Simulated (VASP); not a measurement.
Ti2TeS:

```
CELL_PARAMETERS angstrom
3.23494 0.00000 0.00000
-1.61747 2.80154 0.00000
0.00000 0.00000 8.79264
ATOMIC_POSITIONS crystal
Ti 0.66667 0.33333 0.31000
Ti 0.66667 0.33333 0.69000
Te 0.00000 0.00000 0.50000
S 0.66667 0.33333 0.00000
```

The cell was built by a generator and needn't be a form met in nature.

```yaml
Program: VASP 6.6.1
Task: relaxation of cell and atoms
Functional: PBE
Potentials_or_basis: VASP PAW PBE potentials, release 64 (Ti_sv, Te, S)
Cutoff: 520 eV
k_mesh: 5 × 5 × 2
Occupations: gaussian, width 0.15 eV
Spin: no spin polarisation
```

At the start: pressure 15.1 GPa; volume 19.92 Å³/atom.

Problem. Where does the relaxation end?

Solution. Over 19 steps the energy falls by 734.0 meV/atom and the volume is 22.86 Å³/atom (+14.7 %); space group P-6m2 (No. 187, to 0.05 Å).

Step by step:
```
step  energy change (eV)  largest force (eV/Å)  pressure (GPa)  volume (Å³)
   1              0.0000                5.1241           15.07        79.69
   2             -1.8135                1.3765          -10.27       103.07
   3             -1.8160                1.5872           -8.93       100.20
   4             -1.6397                5.8488            8.97        93.75
   5             -2.8714                0.0801           -2.92        96.97
   6             -2.8755                0.2706           -3.34        96.86
   7             -2.8764                0.3275           -3.21        96.78
   8             -2.9307                0.2784            0.99        91.13
   9             -2.9328                0.1218           -0.53        92.27
  10             -2.9331                0.1530           -0.52        92.07
  11             -2.9327                0.2301           -0.15        91.60
  12             -2.9331                0.1677           -0.21        91.82
  13             -2.9332                0.1749           -0.21        91.92
  14             -2.9343                0.0114            0.01        91.55
  15             -2.9346                0.0750           -0.02        91.62
  16             -2.9345                0.0077            0.08        91.58
  17             -2.9346                0.0435            0.10        91.60
  18             -2.9357                0.0214            0.06        91.51
  19             -2.9361                0.0756           -0.19        91.44
```

Final structure:
```
Ti Te S
1.0
     3.60389    0.00000    0.00000
    -1.80194    3.12106    0.00000
     0.00000    0.00000    8.12939
Ti Te S
2 1 1
Cartesian
  1.8019 1.0404 2.2292
  1.8019 1.0404 5.9002
  0.0000 0.0000 4.0647
  1.8019 1.0404 0.0000
```

Caveat: the k mesh is coarse (spacing up to 0.45 Å⁻¹), so the values aren't converged; the relaxation stopped at a loose force limit of 0.08 eV/Å, so its end isn't a converged minimum.

The PBE cell relaxation behind this (4 atoms in its input) needed 2.4 min on one MPI rank of AMD EPYC 9R14 (Zen 4). Launch command: `mpirun -np 1 vasp_std > vasp.out`. The host was shared, so the time is rough.
